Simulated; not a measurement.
The calculation used DFT PBE, scalar-relativistic, plane waves, PAW. Cutoff 420 eV, Γ-centred meshes of about 0.25 Å⁻¹ or finer for metals and 0.3 Å⁻¹ for insulators (2π included), Gaussian smearing. No spin polarisation.

This relaxed ScAl₃N₃ cell comes from a structure search over trial cells.

```cif
data_structure
_symmetry_space_group_name_H-M 'P 1'
_symmetry_Int_Tables_number 1
_cell_length_a 4.4385
_cell_length_b 4.6679
_cell_length_c 5.3778
_cell_angle_alpha 65.002
_cell_angle_beta 66.260
_cell_angle_gamma 88.253
_cell_volume 91.12
loop_
_atom_site_label
_atom_site_type_symbol
_atom_site_fract_x
_atom_site_fract_y
_atom_site_fract_z
_atom_site_occupancy
Sc1 Sc 0.14703 0.41023 0.59078 1
Al1 Al 0.37674 0.13927 0.12155 1
Al2 Al 0.60776 0.89453 0.60782 1
Al3 Al 0.87557 0.67714 0.09823 1
N1 N 0.73453 0.03045 0.84603 1
N2 N 0.99057 0.80874 0.34440 1
N3 N 0.25340 0.52526 0.89118 1
```

Problem. Does it survive phonon and random-displacement tests?

Solution. As far as tested, yes. The phonons at Γ show no imaginary mode. (Phonon run: 8×8×8 k mesh, Gaussian smearing of 0.10 eV.) After random moves of the atoms it relaxes back. Other q points weren't tested. The optical modes at Γ run from 210 to 663 cm⁻¹. Around Sc lie 3 N at 2.07–2.12 Å and 11 Al at 3.09–3.29 Å; Al on its first site has 3 N at 1.92 Å, 7 Al at 2.96–3.30 Å and 4 Sc at 3.09–3.29 Å; around Al on its second site lie 3 N at 1.89–1.94 Å, 6 Al at 2.96–3.21 Å and 3 Sc at 3.11–3.24 Å; around N on its first site lie 3 Al at 1.91–1.92 Å and 1 Sc at 2.12 Å; 3 more sites not described.

Phonons of metals hang on the k mesh and the smearing.

Wall times, where recorded: PBE cell relaxation (7 atoms), 5.5 min on one thread; PBE phonon run, 6.2 min on 3 threads. They ran on Arm Neoverse V1. Launch command of the longer: `dft run input.yaml --threads 3 --pin off --max-ram 7680MiB --backend cpu --events-out ev --progress --plain --runs-dir out`. This isn't a like-for-like benchmark. The hosts were shared with other jobs. The program was a development build.
